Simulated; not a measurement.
# In3Ga5As8: levels of theory

Aim: for In3Ga5As8, compare levels of theory; the runs are relaxing the atoms and single point.

Program: an electronic-structure code. Level of theory: DFT PBEsol, scalar-relativistic, plane waves, PAW, and further levels as typed in the inputs. These are calculated values, not measurements.

## 1. The starting structure

The structure is tetragonal, space group I-4m2 (No. 119). The conventional cell has a = 8.210 Å, b = 8.210 Å, c = 11.610 Å, α = 90.00°, β = 90.00°, γ = 90.00°. In (site symmetry 2mm) is surrounded by 4 As at 2.51 Å. Ga (site symmetry -4m2) is surrounded by 4 As at 2.51 Å. Ga (site symmetry 2) is surrounded by 4 As at 2.51 Å. As (site symmetry m) is surrounded by 1 In at 2.51 Å and 3 Ga at 2.51 Å. As (site symmetry m) is surrounded by 2 In at 2.51 Å and 2 Ga at 2.51 Å. In (site symmetry -4m2) is surrounded by 4 As at 2.51 Å.

Coordinates:

```xyz
16
Lattice="0.0000 5.8052 5.8052 5.8052 0.0000 5.8052 5.8052 5.8052 0.0000" Properties=species:S:1:pos:R:3 pbc="T T T"
In    0.0000    0.0000    0.0000
Ga    2.9026    2.9026    0.0000
Ga    2.9026    0.0000    2.9026
Ga    5.8052    2.9026    2.9026
As    1.4513    1.4513    1.4513
As    4.3539    4.3539    1.4513
As    4.3539    1.4513    4.3539
As    7.2565    4.3539    4.3539
Ga    0.0000    2.9026    2.9026
Ga    2.9026    5.8052    2.9026
In    2.9026    2.9026    5.8052
In    5.8052    5.8052    5.8052
As    1.4513    4.3539    4.3539
As    4.3539    7.2565    4.3539
As    4.3539    4.3539    7.2565
As    7.2565    7.2565    7.2565
```

## 2. Relaxing the atoms: In3Ga5As8, no spin

The input, input.yaml:

```yaml
crystal:
  lattice:
    - [0.0, 5.8052, 5.8052]
    - [5.8052, 0.0, 5.8052]
    - [5.8052, 5.8052, 0.0]
  atoms:
    - { symbol: In, position: [0.0, 0.0, 0.0] }
    - { symbol: Ga, position: [0.0, 0.0, 0.5] }
    - { symbol: Ga, position: [0.0, 0.5, 0.0] }
    - { symbol: Ga, position: [0.0, 0.5, 0.5] }
    - { symbol: As, position: [0.125, 0.125, 0.125] }
    - { symbol: As, position: [0.125, 0.125, 0.625] }
    - { symbol: As, position: [0.125, 0.625, 0.125] }
    - { symbol: As, position: [0.125, 0.625, 0.625] }
    - { symbol: Ga, position: [0.5, 0.0, 0.0] }
    - { symbol: Ga, position: [0.5, 0.0, 0.5] }
    - { symbol: In, position: [0.5, 0.5, 0.0] }
    - { symbol: In, position: [0.5, 0.5, 0.5] }
    - { symbol: As, position: [0.625, 0.125, 0.125] }
    - { symbol: As, position: [0.625, 0.125, 0.625] }
    - { symbol: As, position: [0.625, 0.625, 0.125] }
    - { symbol: As, position: [0.625, 0.625, 0.625] }
scf:
  occupations: { method: gaussian, width: 0.01 }
output:
  forces: true
  stress: true
hamiltonian:
  xc: pbesol
kpoints:
  mp_grid: { grid: [3, 3, 3] }
relax:
  f_tol: 0.005
```

The run is started by

```console
$ dft run input.yaml --threads 16 --pin off --max-ram 49152MiB --backend cpu --events-out ev --progress --plain --runs-dir out
```

The log of the run (excerpt; [...] marks lines left out):

```text
Warning: output.stress: scf.convergence.dr2_threshold = 2.5e-8 eV (the default of a walk held to its f_tol) is looser than the 1.6e-9 eV advised for a printed stress (1e-10 eV for each atom of the cell: 16). What an SCF threshold leaves in a stress goes as its square root, and in the free [...]
Warning: RAYON_NUM_THREADS=16 ignored (pool sized by the plan → 16); use --threads N
[...]
Pseudopotentials: kind: paw
Pseudopotential: In, paw, valence charge 13, recommended cutoff 420 eV (normal), In.paw
Pseudopotential: Ga, paw, valence charge 13, recommended cutoff 420 eV (normal), Ga.paw
Pseudopotential: As, paw, valence charge 15, recommended cutoff 420 eV (normal), As.paw
Functional definition: PBEsol
[...]
Crystal: 16 atoms, lattice volume = 391.275 Å³
Basis set: ecut = 420 eV, 7727 PW (Γ), exchange–correlation on 120×120×120 points (8 copies of the dense FFT grid, shifted against one another)
Bands: 135, of which v1, the nominal top of the filled ones, is band 112 counted from 1 (111 counted from 0)
Symmetry: 8 space group operations
Space group: I-4m2 (ITA 119), of the structure as read, at distance tolerance 7.3e-5 Å
k-points: 6 of 27 (time reversal used)
[...]
SCF iter   1: F=—  HF=-73799.672454 eV  |F-HF|=—  |Δ(HF+E_count)|=         —  Δρ=3.49e-3  dr2=6.90e-2  ethr=1.77e-3  ⟨swp⟩=6.0  Hψ=3031  notcnv=0  defer=6
[...]
relax step   1: F+E_penalty+E_count = -73799.64272495 eV  Δ(F+E_penalty+E_count) = +0.000e0 eV  max|allowed force component| = 1.475e0 eV/Å  Δτ_max = 0.0000 Å  (8 SCF iters, dr2 threshold 6.25e-7 eV, accepted)
[...]
  atom   8  As    -0.00047433     0.00047433     0.00061126
[...]
--- Stress (GPa, compression-positive) ---
        0.603465      -0.000000       0.000000
        0.000000       0.603465       0.000000
        0.000000       0.000000       0.862323
  P = ⅓ Tr σ = 0.6898 GPa (6.898 kbar)
--- Relaxed structure (6 steps of the walk, 6 accepted, 0 SCFs on fresh bases) ---
  F+E_penalty+E_count = -73800.22807313 eV   max|allowed force component| = 2.564e-3 eV/Å
  atoms:
    - { symbol: In, position: [0.0004920437385257005, 0.0004920437385257003, -0.0004920437385257004] }
    - { symbol: Ga, position: [6.341220265911923e-19, 6.341220265911923e-19, 0.5] }
    - { symbol: Ga, position: [0.00037750033526182114, 0.49962249966473815, -0.00037750033526182114] }
    - { symbol: Ga, position: [0.0003775003352618489, 0.49962249966473815, 0.5003775003352618] }
    - { symbol: As, position: [0.12973279471205512, 0.12973279471205512, 0.12970588918442827] }
    - { symbol: As, position: [0.12973279471205512, 0.12973279471205512, 0.6108285213914616] }
    - { symbol: As, position: [0.11458990800743618, 0.6148049205334662, 0.1353025857295489] }
    - { symbol: As, position: [0.11082852139146154, 0.6297058891844283, 0.629732794712055] }
    - { symbol: Ga, position: [0.49962249966473815, 0.00037750033526182114, -0.00037750033526182114] }
    - { symbol: Ga, position: [0.49962249966473815, 0.0003775003352618489, 0.5003775003352618] }
    - { symbol: In, position: [0.5, 0.5, 0.0] }
    - { symbol: In, position: [0.49950795626147443, 0.49950795626147443, 0.5004920437385256] }
    - { symbol: As, position: [0.6148049205334662, 0.11458990800743618, 0.1353025857295489] }
    - { symbol: As, position: [0.6297058891844283, 0.11082852139146154, 0.629732794712055] }
    - { symbol: As, position: [0.6353025857295489, 0.6353025857295489, 0.11480492053346625] }
    - { symbol: As, position: [0.6353025857295489, 0.6353025857295489, 0.6145899080074362] }
```

Wall time 13 s (16 threads of Arm Neoverse V2, shared host); peak memory 1.8 GiB.

Relaxation path:

```
step  energy from step 1 (eV/cell)  largest force component (eV/Å)
   1                        0.0000                          1.4745
   2                       -0.4720                          0.5695
   3                       -0.5850                          0.0254
   4                       -0.5850                          0.0250
   5                       -0.5853                          0.0076
   6                       -0.5853                          0.0026
```

Step 1 is the start.

## 3. Single point: r2SCAN

It takes the final geometry of step 2.

The input, input.yaml:

```yaml
crystal:
  lattice:
    - [0.0, 5.8052, 5.8052]
    - [5.8052, 0.0, 5.8052]
    - [5.8052, 5.8052, 0.0]
  atoms:
    - { symbol: In, position: [0.0004920437, 0.0004920437, -0.0004920437] }
    - { symbol: Ga, position: [0.0, 0.0, 0.5] }
    - { symbol: Ga, position: [0.0003775003, 0.4996224997, -0.0003775003] }
    - { symbol: Ga, position: [0.0003775003, 0.4996224997, 0.5003775003] }
    - { symbol: As, position: [0.1297327947, 0.1297327947, 0.1297058892] }
    - { symbol: As, position: [0.1297327947, 0.1297327947, 0.6108285214] }
    - { symbol: As, position: [0.114589908, 0.6148049205, 0.1353025857] }
    - { symbol: As, position: [0.1108285214, 0.6297058892, 0.6297327947] }
    - { symbol: Ga, position: [0.4996224997, 0.0003775003, -0.0003775003] }
    - { symbol: Ga, position: [0.4996224997, 0.0003775003, 0.5003775003] }
    - { symbol: In, position: [0.5, 0.5, 0.0] }
    - { symbol: In, position: [0.4995079563, 0.4995079563, 0.5004920437] }
    - { symbol: As, position: [0.6148049205, 0.114589908, 0.1353025857] }
    - { symbol: As, position: [0.6297058892, 0.1108285214, 0.6297327947] }
    - { symbol: As, position: [0.6353025857, 0.6353025857, 0.1148049205] }
    - { symbol: As, position: [0.6353025857, 0.6353025857, 0.614589908] }
scf:
  occupations: { method: gaussian, width: 0.01 }
  n_extra_bands: 12
output:
  eigenvalues: true
  eigenstates: { kpoints: [[0, 0, 0]], e_range: [-2, 2] }
hamiltonian:
  xc: r2scan
kpoints:
  mp_grid: { grid: [3, 3, 3] }
```

The run is started by

```console
$ dft run input.yaml --threads 16 --pin off --max-ram 49152MiB --backend cpu --events-out ev --progress --plain --runs-dir out
```

The log of the run (excerpt; [...] marks lines left out):

```text
Warning: RAYON_NUM_THREADS=16 ignored (pool sized by the plan → 16); use --threads N
scf.n_extra_bands = 12 over 112 filled bands (N_el = 224.0): the run solves 124 bands
[...]
[... 1 set-up line as earlier in the session ...]
Pseudopotential: In, paw, valence charge 13, recommended cutoff 500 eV (meta_gga), In.paw
Pseudopotential: Ga, paw, valence charge 13, recommended cutoff 500 eV (meta_gga), Ga.paw
Pseudopotential: As, paw, valence charge 15, recommended cutoff 500 eV (meta_gga), As.paw
Functional definition: r2SCAN
[...]
Crystal: 16 atoms, lattice volume = 391.275 Å³
Basis set: ecut = 500 eV, 9841 PW (Γ), exchange–correlation on 240×240×240 points (64 copies of the dense FFT grid, shifted against one another)
Bands: 124, of which v1, the nominal top of the filled ones, is band 112 counted from 1 (111 counted from 0)
[... 2 set-up lines as earlier in the session ...]
k-points: 6 of 27 (time reversal used)
[...]
SCF iter   1: F=—  HF=-74709.661371 eV  |F-HF|=—  |Δ(HF+E_count)|=         —  Δρ=7.57e-3  dr2=9.91e-2  dr2_τ=5.05e-2  ethr=1.77e-3  ⟨swp⟩=6.0  Hψ=2860  notcnv=0
[...]
SCF iter   8: F=-74709.730533 eV  HF=-74709.730533 eV  |F-HF|=5.70e-9  |Δ(HF+E_count)|=   2.53e-7  Δρ=2.63e-6  dr2=3.61e-8  dr2_τ=5.30e-10  ethr=4.46e-11  ⟨swp⟩=8.0  Hψ=2814  notcnv=0
[...]
NSCF: frozen V_eff on 1 k-points
SCF converged after 8 iterations
Free energy (F): -74709.730533 eV
[...]
E sigma→0 (E₀):  -74709.730533 eV
Fermi energy:    8.087686 eV
[...]
--- Band table (eV; the first three rows and the last of 6) ---
[...]
```

It took 6.9 s on 16 threads of Arm Neoverse V2, shared host; peak memory 2.6 GiB.

## 4. Single point: r2SCAN with spin-orbit coupling

It takes the final geometry of step 2.

Edit input.yaml of step 3 so:

```diff
@@ -30,3 +30,7 @@
   xc: r2scan
+  pseudopotentials: { kind: paw_fr }
 kpoints:
   mp_grid: { grid: [3, 3, 3] }
+magnetization:
+  noncollinear: true
+  spin_orbit: true
```

The run is started by

```console
$ dft run input.yaml --threads 16 --pin off --max-ram 49152MiB --backend cpu --events-out ev --progress --plain --runs-dir out
```

The log of the run (excerpt; [...] marks lines left out):

```text
Warning: RAYON_NUM_THREADS=16 ignored (pool sized by the plan → 16); use --threads N
scf.n_extra_bands = 12 over 224 filled bands (N_el = 224.0): the run solves 236 bands
[...]
Pseudopotentials: kind: paw_fr
Pseudopotential: In, paw_fr, valence charge 13, recommended cutoff 500 eV (meta_gga), In.paw#standard-fr
Pseudopotential: Ga, paw_fr, valence charge 13, recommended cutoff 500 eV (meta_gga), Ga.paw#standard-fr
Pseudopotential: As, paw_fr, valence charge 15, recommended cutoff 500 eV (meta_gga), As.paw#standard-fr
[... 1 set-up line as earlier in the session ...]
[...]
non-collinear run that drives no moment, with spin-orbit: no starting moment large enough to seed its density (crystal.atoms[].spin), no starting occupations that ask for one, no magnetisation constraint and no magnetic field, so the semilocal B_xc is pinned to zero
Crystal: 16 atoms, lattice volume = 391.275 Å³
[...]
  site 4: m = (+0.0000, +0.0000, +0.0000) μB, |m| = 0.0000 μB  (R = 1.02 Å)
  site 5: m = (+0.0000, +0.0000, +0.0000) μB, |m| = 0.0000 μB  (R = 1.02 Å)
  site 6: m = (+0.0000, +0.0000, +0.0000) μB, |m| = 0.0000 μB  (R = 1.01 Å)
  site 7: m = (+0.0000, +0.0000, +0.0000) μB, |m| = 0.0000 μB  (R = 1.02 Å)
  site 8: m = (+0.0000, +0.0000, +0.0000) μB, |m| = 0.0000 μB  (R = 1.01 Å)
  site 9: m = (+0.0000, +0.0000, +0.0000) μB, |m| = 0.0000 μB  (R = 1.01 Å)
  site 10: m = (+0.0000, +0.0000, +0.0000) μB, |m| = 0.0000 μB  (R = 1.07 Å)
  site 11: m = (+0.0000, +0.0000, +0.0000) μB, |m| = 0.0000 μB  (R = 1.07 Å)
  site 12: m = (+0.0000, +0.0000, +0.0000) μB, |m| = 0.0000 μB  (R = 1.01 Å)
  site 13: m = (+0.0000, +0.0000, +0.0000) μB, |m| = 0.0000 μB  (R = 1.02 Å)
  site 14: m = (+0.0000, +0.0000, +0.0000) μB, |m| = 0.0000 μB  (R = 1.01 Å)
  site 15: m = (+0.0000, +0.0000, +0.0000) μB, |m| = 0.0000 μB  (R = 1.01 Å)
Free energy (F): -74644.491482 eV
[...]
E sigma→0 (E₀):  -74644.491482 eV
Fermi energy:    8.142416 eV
[...]
--- Band table (eV; the first three rows and the last of 6) ---
[...]
```

Run time: 68 s. Hardware: 16 threads of Arm Neoverse V2, shared host; peak memory 12 GiB.

(Part 1 of 2 ends here.)
